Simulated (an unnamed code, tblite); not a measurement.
# InSb with GFN1-xTB from a Python script

These are simulated results from tblite 0.8.0, not measurements. The cell was built from a prototype and was relaxed with r2SCAN in plane waves (unnamed code). It may be hypothetical. It is a single sheet, repeated along a and b, with vacuum along c. All runs are without spin polarisation.

In-plane lattice: a = 4.630 Å, b = 4.630 Å, γ = 120.0°; thickness between the outer nuclei 0.72 Å. In is surrounded by 3 Sb at 2.77 Å; Sb is surrounded by 3 In at 2.77 Å.

tblite solves periodic systems at the zone centre alone, so the script builds a cluster of 3×3×1 conventional cells (18 atoms), which folds in a coarse mesh of k points.

The script, run.py:

```python
import json
from ase import Atoms
from ase.build import make_supercell
from ase.units import Bohr, GPa, Hartree
from tblite.interface import Calculator

atoms = Atoms(['In', 'Sb'],
              cell=[[4.630432, 0.0, 0.0], [-2.315216, 4.010072, -0.0], [0.0, -0.0, 24.6]],
              scaled_positions=[[0.333333, 0.666667, 0.318716], [0.666667, 0.333333, 0.34795]],
              pbc=True)
cluster = make_supercell(atoms, [[3, 0, 0], [0, 3, 0], [0, 0, 1]])
calc = Calculator('GFN1-xTB', cluster.numbers, cluster.positions / Bohr, lattice=cluster.cell[:] / Bohr, periodic=cluster.pbc)
calc.set('temperature', 0.02 / Hartree)
calc.set('max-iter', 150)
res = calc.singlepoint()
levels = res.get('orbital-energies') * Hartree
nv = round(res.get('orbital-occupations').sum() / 2)
cells = len(cluster) // len(atoms)
out = {'energy_per_cell': res.get('energy') * Hartree / cells, 'homo': levels[nv - 1], 'lumo': levels[nv],
       'stress': (-res.get('virial') * Hartree / cluster.get_volume() / GPa).tolist(), 'charges': res.get('charges')[:len(atoms)].tolist(), 'electrons': 2 * nv / cells}
json.dump(out, open('results.json', 'w'))
for key, value in out.items():
    print(key, value)
```

Command: `python run.py`.

The log:

```
------------------------------------------------------------
  cycle        total energy    energy error   density error
------------------------------------------------------------
      1     -36.72026605054  -3.6849455E+01   1.6705374E-01
      2     -36.74036730089  -2.0101250E-02   9.7706627E-02
      3     -36.75403945694  -1.3672156E-02   6.2876512E-02
      4     -36.76012123513  -6.0817782E-03   5.9338123E-04
      5     -36.76012335496  -2.1198286E-06   1.3286440E-04
      6     -36.76012353528  -1.8032497E-07   6.0616206E-05
      7     -36.76012352596   9.3187964E-09   5.1776959E-05
      8     -36.76012355403  -2.8069486E-08   1.3219913E-06
------------------------------------------------------------

energy_per_cell -111.14376803691282
homo -7.97196489175892
lumo -7.685875039620796
stress [[0.9786669592071097, 2.1844891898454187e-05, -1.3451958883865686e-05], [2.184489189849534e-05, 0.9786913354504483, 7.544490919430107e-06], [-1.345195888383809e-05, 7.544490919446794e-06, 0.09441539781841217]]
charges [-0.04075687697932903, 0.04075792930554056]
electrons 8.0
```

The cycle table is in hartree for the whole cluster, and the lines after it are in eV (the energy for one cell). The printed stress is in GPa and positive in compression, and the pressure is its mean diagonal, here averaged over the vacuum too.

GFN1-xTB gives a gap of 0.29 eV. On the same cell, plane-wave PBE (unnamed code, 6×6×1 k points and the special points) gives a gap of 0.75 eV and r2SCAN a gap of 1.11 eV; on shared hosts these took about 11 and 31 core-seconds on the 2-atom cell. Spin-orbit coupling, left out in all these runs, can cut or reorder the gap by tenths of an eV, up to about 1 eV with Pb or Bi. xTB was fitted to molecules, so gaps, charges and pressures of solids can be far off, and the gap also depends on the size of the cluster.

xTB was fitted mostly to molecules, and a small cluster samples few k points, so gaps, pressures and kinks along a curve can be far from a solid's.

Spin-orbit coupling is left out, which matters wherever the heavy atoms make up the band edges.
